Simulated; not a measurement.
**LaSO, settings compared**

Launch command:

```bash
dft run input.yaml --threads 1 --pin off --max-ram 2560MiB --backend cpu --events-out ev --progress --plain --runs-dir out
```

Input:

```yaml
crystal:
  lattice:
    - [3.982879, 0.0, 0.0]
    - [0.0, 3.982879, 0.0]
    - [0.0, 0.0, 7.121253]
  atoms:
    - { symbol: La, position: [0.25, 0.25, 0.18833] }
    - { symbol: La, position: [0.75, 0.75, 0.81167] }
    - { symbol: S, position: [0.25, 0.25, 0.63272] }
    - { symbol: S, position: [0.75, 0.75, 0.36728] }
    - { symbol: O, position: [0.75, 0.25, 0.0] }
    - { symbol: O, position: [0.25, 0.75, 0.0] }
  symmetry: { tolerance: 0.0003 }
kpoints:
  mp_grid: { grid: [5, 5, 3], shift: [0, 0, 0] }
magnetization:
  spin_polarized: false
scf:
  occupations: { method: fermi_dirac, width: 0.0295 }
hamiltonian:
  pseudopotentials: { kind: paw }
  xc: pbe
basis:
  ecutwfc: 420
output:
  forces: true
  stress: true
  eigenvalues: true
```

Origin of the cell: a known structure type with other elements, at an estimated volume, so it need not be a known compound.

Output of this run (shortened):

```
Pseudopotentials: kind: paw
Pseudopotential: La, paw, valence charge 11, recommended cutoff 420 eV (normal), La.paw
Pseudopotential: S, paw, valence charge 6, recommended cutoff 420 eV (normal), S.paw
Pseudopotential: O, paw, valence charge 6, recommended cutoff 420 eV (normal), O.paw
Functional definition: PBE
  exchange = pbe_x(kappa = kappa, mu = beta*pi^2/3)
  correlation = pbe_c(beta = beta)
Crystal: 6 atoms, lattice volume = 112.967 Å³
Basis set: ecut = 420 eV, 2199 PW (Γ), exchange–correlation on 54×54×96 points (8 copies of the dense FFT grid, shifted against one another)
Bands: 29, of which v1, the nominal top of the filled ones, is band 23 counted from 1 (22 counted from 0)
Symmetry: 16 space group operations
Space group: P4/nmm (ITA 129), of the structure as read, at distance tolerance 1.5e-3 Å
[… 7 lines left out …]
Initial density: superposition of atomic densities (neutral atoms: chi_scale 0, normalization atom), corrected by the library's trained network
Functional: x = pbe(κ = 0.804, μ = 0.219515), c = pbe(β = 0.066725)
SCF iter   1: F=—  HF=-15447.821689 eV  Δρ=5.79e-3  dr2=1.63e-2  defer=2
SCF iter   2: F=—  HF=-15447.818510 eV  Δρ=2.73e-3  dr2=4.25e-3  defer=8
SCF iter   3: F=—  HF=-15447.818682 eV  Δρ=4.94e-4  dr2=4.20e-4  defer=8
SCF iter   4: F=—  HF=-15447.818695 eV  Δρ=1.75e-4  dr2=9.47e-5  defer=8
SCF iter   5: F=—  HF=-15447.818676 eV  Δρ=4.54e-5  dr2=5.17e-6  defer=8
SCF iter   6: F=—  HF=-15447.818677 eV  Δρ=1.16e-5  dr2=3.74e-7  defer=8
SCF iter   7: F=-15447.818677 eV  HF=-15447.818677 eV  Δρ=3.89e-6  dr2=4.55e-8
SCF 1 converged in 7 iterations: F = -15447.818677 eV  dr2 = 4.55e-8
SCF converged after 7 iterations
Free energy (F): -15447.818677 eV
Harris-Foulkes:  -15447.818677 eV  (|F-HF|=1.24e-8)
Internal energy: -15447.793483 eV  (E = F + TS)
E sigma→0 (E₀):  -15447.806080 eV
Entropy (-TS):   -0.025193 eV (-4.199 meV/atom)
Fermi energy:    8.596063 eV
--- Per-component energies (eV) ---
  E_band       = -31.868994
  E_kinetic    = 948.359558
  E_local      = -1816.883890  (includes V_loc(G=0)·N_el)
  E_nonlocal   = 345.925117
  E_hartree    = 679.969359
  E_xc         = -621.539754
  E_vxc        = -659.664975  (∫ρ·V_xc dr)
  E_paw        = -12350.324071  (= ΣΔE_a)
  E_vpaw       = -209.543129  (= ΣTr[D̂ρ^β])
  E_aug_tail   = 0.004819  (compensation charges beyond the density's cutoff)
  E_ewald      = -2633.304620
  E_smearing   = -0.025193  (= −TS)
  Σ components = -15447.818677   (vs F -15447.818677, Δ=0.00e0)
--- Forces (eV/Å), atoms counted from 1 ---
  atom   1  La    -0.000000     0.000000    -0.449047
  atom   2  La     0.000000     0.000000     0.449047
  atom   3  S     -0.000000     0.000000    -0.391099
  atom   4  S      0.000000     0.000000     0.391099
  atom   5  O     -0.000000     0.000000    -0.000000
  atom   6  O      0.000000     0.000000     0.000000
  max |Σ_I F_I| component: 5.55e-17 eV/Å
--- Stress (GPa, compression-positive) ---
        3.184208      -0.000000      -0.000000
       -0.000000       3.184208       0.000000
       -0.000000       0.000000      -0.302199
  P = ⅓ Tr σ = 2.0221 GPa (20.221 kbar)
```

The same input was run again with these changes:

1. `hamiltonian.hubbard` default → { sites: [{ species: La, l: f, u_eff: 4.0 }], double_counting: fll }
2. `kpoints.mp_grid.grid` [5, 5, 3] → [8, 8, 4]
3. `scf.algorithm` default → density_mixing; `scf.eigensolver.kind` default → davidson
4. `kpoints.mp_grid.grid` [5, 5, 3] → [6, 6, 4]; `scf.occupations.width` 0.0295 → default; `scf.occupations.method` fermi_dirac → tetrahedron_uncorrected

| run | end | SCF iterations | P (GPa) | max force component (eV/Å) | moment (μB) | ΔE(σ→0) (meV/atom) |
| --- | --- | --- | --- | --- | --- | --- |
| base | converged | 7 | 2.02 | 0.449 | – | 0 |
| 1 | converged | 9 | 3.63 | 0.425 | – | – |
| 2 | converged | 7 | 1.91 | 0.404 | – | -4.45 |
| 3 | converged | 7 | 2.02 | 0.449 | – | 0.00 |
| 4 | converged | 8 | 2.06 | 0.423 | – | 5.33 |

Energies are compared only where functional, datasets, charge and starting cell are the same.

Caveats of the base run: no spin, though holes on the anions or broken bonds may carry moments; no spin-orbit coupling, though heavy elements are present; the k mesh is coarse if the cell is a metal.

The base run ran for 1.9 s of wall time on 1 CPU thread(s) of a shared host, from the program's own first density.
